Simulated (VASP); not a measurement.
## MgSe in VASP 6.6.1, single-point calculation

INCAR

```
ISMEAR = -1
LREAL = .FALSE.
EDIFF = 1E-7
NELM = 120
NBANDS = 11
ISIF = 2
GGA = PE
LASPH = .TRUE.
LCHARG = .FALSE.
SIGMA = 0.02
PREC = High
NSW = 0
IBRION = -1
ENCUT = 520
LWAVE = .FALSE.
```

KPOINTS

```
KPOINTS created by Atomic Simulation Environment
0
Gamma
8 8 8
0 0 0
```

POSCAR

```
Mg Se
 1.0000000000000000
     0.0000000000000000    2.8843352416000001    2.8843352416000001
     2.8843352416000001    0.0000000000000000    2.8843352416000001
     2.8843352416000001    2.8843352416000001    0.0000000000000000
 Mg  Se
   1   1
Cartesian
  0.0000000000000000  0.0000000000000000  0.0000000000000000
  1.4421676208000000  1.4421676208000000  1.4421676208000000
```

The recommended PBE PAW datasets give the neutral cell 8 valence electrons.

Command

```
mpirun -np 1 vasp_std
```

OSZICAR

```
N       E                     dE             d eps       ncg     rms          rms(c)
DAV:   1     0.262875030261E+02    0.26288E+02   -0.32981E+03   638   0.573E+02
DAV:   2    -0.593681949358E+01   -0.32224E+02   -0.30678E+02   808   0.981E+01
DAV:   3    -0.774000264146E+01   -0.18032E+01   -0.18004E+01   790   0.252E+01
DAV:   4    -0.775059707036E+01   -0.10594E-01   -0.10594E-01   742   0.232E+00
DAV:   5    -0.775068338029E+01   -0.86310E-04   -0.86309E-04   785   0.208E-01    0.311E+00
DAV:   6    -0.744402746879E+01    0.30666E+00   -0.59977E-01   683   0.284E+00    0.194E+00
DAV:   7    -0.740707187601E+01    0.36956E-01   -0.25525E-01   737   0.199E+00    0.107E+00
DAV:   8    -0.741196610295E+01   -0.48942E-02   -0.12599E-02   692   0.598E-01    0.371E-01
DAV:   9    -0.741177325066E+01    0.19285E-03   -0.42029E-04   758   0.102E-01    0.182E-01
DAV:  10    -0.741186990795E+01   -0.96657E-04   -0.37733E-04   689   0.854E-02    0.275E-02
DAV:  11    -0.741187441285E+01   -0.45049E-05   -0.52177E-05   734   0.286E-02    0.215E-02
DAV:  12    -0.741187597773E+01   -0.15649E-05   -0.40372E-06   746   0.932E-03    0.194E-03
DAV:  13    -0.741187602004E+01   -0.42314E-07   -0.61037E-08   756   0.138E-03
   1 F= -.74118760E+01 E0= -.74118760E+01  d E =-.118212E-11
```

Standard output (part)

```
POSCAR found type information on POSCAR MgSe
 POSCAR found :  2 types and       2 ions
 LDA part: xc-table for (Slater+PW92), standard interpolation
 POSCAR, INCAR and KPOINTS ok, starting setup
 WAVECAR not read
 entering main loop
```

From OUTCAR

```
k-points           NKPTS =     29   k-points in BZ     NKDIM =     29   number of bands    NBANDS=     11

   NELECT =       8.0000    total number of electrons

   dimension x,y,z NGX =    30 NGY =   30 NGZ =   30
   dimension x,y,z NGXF=    40 NGYF=   40 NGZF=   40

  energy-cutoff  :      520.00
  volume of cell :       47.99
      direct lattice vectors                 reciprocal lattice vectors
     0.000000000  2.884335242  2.884335242    -0.173350168  0.173350168  0.173350168
     2.884335242  0.000000000  2.884335242     0.173350168 -0.173350168  0.173350168
     2.884335242  2.884335242  0.000000000     0.173350168  0.173350168 -0.173350168

 k-points in reciprocal lattice and weights: KPOINTS created by Atomic Simulation Env
   0.00000000  0.00000000  0.00000000       0.002
   0.12500000  0.00000000  0.00000000       0.016
   0.25000000  0.00000000  0.00000000       0.016
   0.37500000  0.00000000  0.00000000       0.016
   0.50000000  0.00000000  0.00000000       0.008
   0.12500000  0.12500000  0.00000000       0.012
   0.25000000  0.12500000  0.00000000       0.047
   0.37500000  0.12500000  0.00000000       0.047
   ...

 E-fermi :   1.6840

 k-point     1 :       0.0000    0.0000    0.0000
  band No.  band energies     occupation
      1     -10.6816      2.00000
      2       1.2319      2.00000
      3       1.2319      2.00000
      4       1.2319      2.00000
      5       4.2838      0.00000
      6       8.5779      0.00000
      7       8.5779      0.00000
      8       8.5779      0.00000
      9      11.7436      0.00000
     10      11.7436      0.00000
     11      13.5249      0.00000

 k-point     2 :       0.1250    0.0000    0.0000
  band No.  band energies     occupation
      1     -10.5935      2.00000
      2       0.4046      2.00000
      3       1.1653      2.00000
      4       1.1653      2.00000
      5       5.0441      0.00000
      6       8.4431      0.00000
      7       8.7691      0.00000
      8       8.7691      0.00000
      9      11.1687      0.00000
     10      11.1687      0.00000
     11      13.2884      0.00000

 k-point     3 :       0.2500    0.0000    0.0000
  band No.  band energies     occupation
      1     -10.3652      2.00000
      2      -0.9173      2.00000
      3       1.0167      2.00000
      4       1.0167      2.00000
      5       5.8006      0.00000
      6       8.7881      0.00000
      7       8.8206      0.00000
      8       8.8206      0.00000
      9      11.1889      0.00000
     10      11.1889      0.00000
     11      12.4591      0.00000

 k-point     4 :       0.3750    0.0000    0.0000
  band No.  band energies     occupation
      1     -10.1093      2.00000
      2      -1.9284      2.00000
      3       0.8826      2.00000
      4       0.8826      2.00000
      5       5.8223      0.00000
      6       8.4609      0.00000
      7       8.4609      0.00000
      8       9.5719      0.00000
      9      12.5608      0.00000
     10      12.5608      0.00000
     11      12.6135      0.00000

 k-point     5 :       0.5000    0.0000    0.0000
  band No.  band energies     occupation
      1      -9.9931      2.00000
      2      -2.3077      2.00000
      3       0.8306      2.00000
      4       0.8306      2.00000
      5       5.7568      0.00000
      6       8.2881      0.00000
      7       8.2881      0.00000
      8       9.7611      0.00000
      9      13.4802      0.00000
     10      14.4216      0.00000
     11      14.4216      0.00000

 ...

  Total        1.9663230      1.9663230      1.9663230      0.0000000     -0.0000000     -0.0000000
  in kB       65.6444839     65.6444839     65.6444839      0.0000000     -0.0000000     -0.0000000
  external PRESSURE =      65.6444839 kB  Pullay stress =       0.0000000 kB

 POSITION                                       TOTAL-FORCE (eV/Angst)
 -----------------------------------------------------------------------------------
      0.00000      0.00000      0.00000        -0.000000      0.000000      0.000000
      1.44217      1.44217      1.44217         0.000000     -0.000000     -0.000000
 -----------------------------------------------------------------------------------
    total drift:                                0.000002      0.000002      0.000002

  FREE ENERGIE OF THE ION-ELECTRON SYSTEM (eV)
  ---------------------------------------------------
  free  energy   TOTEN  =        -7.4118760200 eV

  energy  without entropy=       -7.4118760200  energy(sigma->0) =       -7.41187602
```

It converged. Results: gap between bands v and c on the k mesh 3.05 eV; least direct gap on the k mesh 3.05 eV; pressure 6.6 GPa. Band v is the last that the valence electrons fill when counted band by band, and c is the next.

On sound settings PBE gives a gap of 3.05 eV on its mesh and a pressure of 6.6 GPa for the intended cell.

The run took about 10 s on one core of a shared host (Intel Xeon Platinum 8488C) and held 0.14 GiB at most.
